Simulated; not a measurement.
## Relaxing Ca3P

Computed with an electronic-structure code, DFT PBE, scalar-relativistic, plane waves, PAW. Cutoff 420 eV, Γ-centred k mesh, Gaussian smearing, no spin polarisation in the final step.

The start puts Ca3P on the Na3As structure type (P6_3/mmc, No. 194), with P in place of As, Ca in place of Na, at a guessed volume.

```
Ca P
1.0
     5.38129    0.00000    0.00000
    -2.69065    4.66033    0.00000
     0.00000    0.00000    9.40125
Ca P
6 2
Direct
  0.00000 0.00000 0.25000
  0.00000 0.00000 0.75000
  0.33333 0.66667 0.58330
  0.66667 0.33333 0.08330
  0.33333 0.66667 0.91670
  0.66667 0.33333 0.41670
  0.33333 0.66667 0.25000
  0.66667 0.33333 0.75000
```

Cell and atoms relax at zero pressure; the relaxation can't lower the symmetry of the start. After a coarse first stage the cell is made exact in the group found at 0.06 Å.

The zero of energy is the elements' standard structures at the same level; no fitted shifts are applied.

What does it relax into?

It keeps P6_3/mmc (No. 194). The result has the Na3As structure. Conventional cell: a = 5.246 Å, c = 9.510 Å. Around Ca on Wyckoff site b (2 atoms of the primitive cell) lie 3 P at 3.03 Å and 6 Ca at 3.54 Å; around Ca on Wyckoff site f (4 atoms of the primitive cell) lie 1 P at 2.93 Å, 3 Ca at 3.22 Å, 3 P at 3.54 Å and 4 Ca at 3.54–3.66 Å; P is coordinated by 5 Ca at 2.93–3.03 Å and 6 Ca at 3.54 Å.

```xyz
8
Lattice="5.2456 0.0000 0.0000 -2.6228 4.5428 0.0000 0.0000 0.0000 9.5098" Properties=species:S:1:pos:R:3 pbc="T T T"
Ca    0.0000    0.0000    2.3775
Ca    0.0000    0.0000    7.1324
Ca    0.0000    3.0285    5.3038
Ca    2.6228    1.5143    0.5489
Ca    0.0000    3.0285    8.9609
Ca    2.6228    1.5143    4.2060
P     0.0000    3.0285    2.3775
P     2.6228    1.5143    7.1324
```

What are its volume, energy, density and gap?

The volume per atom is 28.33 Å³, the density is 2.22 g/cm³ and the energy over the elements is -0.38 eV/atom. The gap on the 12×12×4 mesh is 0 eV (a metal).

The final run used a 12×12×4 mesh on its 8-atom cell and 0.10 eV smearing. For metals, differences of a few meV/atom aren't resolved. A structure relaxed within its symmetry needn't be a true minimum. The steps took about 2.4 core-minutes in all.